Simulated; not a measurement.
# Structure optimisation: manganese, bcc

Computed with DFT, RPBE, plane waves (420 eV) with PAW, scalar-relativistic. The PAW files were generated under PBE, with cores re-solved for the functional.

k-point mesh 11×11×11, Fermi-Dirac smearing 0.05 eV, starting moments 3.00, -3.00 μB. Cell and atoms relax.

Starting structure:

```xyz
2
Lattice="2.8643 0.0000 0.0000 0.0000 2.8643 0.0000 0.0000 0.0000 2.8643" Properties=species:S:1:pos:R:3 pbc="T T T"
Mn    0.0000    0.0000    0.0000
Mn    1.4321    1.4321    1.4321
```

Problem. The pressure at the start is 8.5 GPa. By how much does the volume change?

Solution. From 11.75 to 13.88 Å³ per atom, 18.1 %. The final cell has a = 3.028 Å.

Problem. How much energy does the relaxation gain?

Solution. 59.0 meV per atom.

Path of the relaxation (the plane waves are chosen anew near the end, which can shift the energy a little):

```json
{"step": "0", "E − E(final) (meV/atom)": "58.95", "V (Å³/atom)": "11.750", "P (GPa)": "8.47", "max force (eV/Å)": "0.000"}
{"step": "1", "E − E(final) (meV/atom)": "41.95", "V (Å³/atom)": "12.094", "P (GPa)": "7.46", "max force (eV/Å)": "0.000"}
{"step": "2", "E − E(final) (meV/atom)": "2.00", "V (Å³/atom)": "13.932", "P (GPa)": "-0.41", "max force (eV/Å)": "0.000"}
{"step": "3", "E − E(final) (meV/atom)": "1.81", "V (Å³/atom)": "13.823", "P (GPa)": "0.02", "max force (eV/Å)": "0.000"}
{"step": "4", "E − E(final) (meV/atom)": "0.04", "V (Å³/atom)": "13.823", "P (GPa)": "0.21", "max force (eV/Å)": "0.000"}
{"step": "5", "E − E(final) (meV/atom)": "0.03", "V (Å³/atom)": "13.877", "P (GPa)": "0.01", "max force (eV/Å)": "0.000"}
{"step": "6", "E − E(final) (meV/atom)": "0.00", "V (Å³/atom)": "13.877", "P (GPa)": "0.01", "max force (eV/Å)": "0.000"}
```

Problem. Which magnetic state does it end in?

Solution. antiferromagnetic, largest moment 3.15 μB in the atomic sphere; moments 3.15, -3.15 μB.

Timing: the RPBE relaxation behind this (2 atoms in its input) took 9 s (wall time) on 2 threads of Arm Neoverse V2. The host was shared, and the program was a development build.
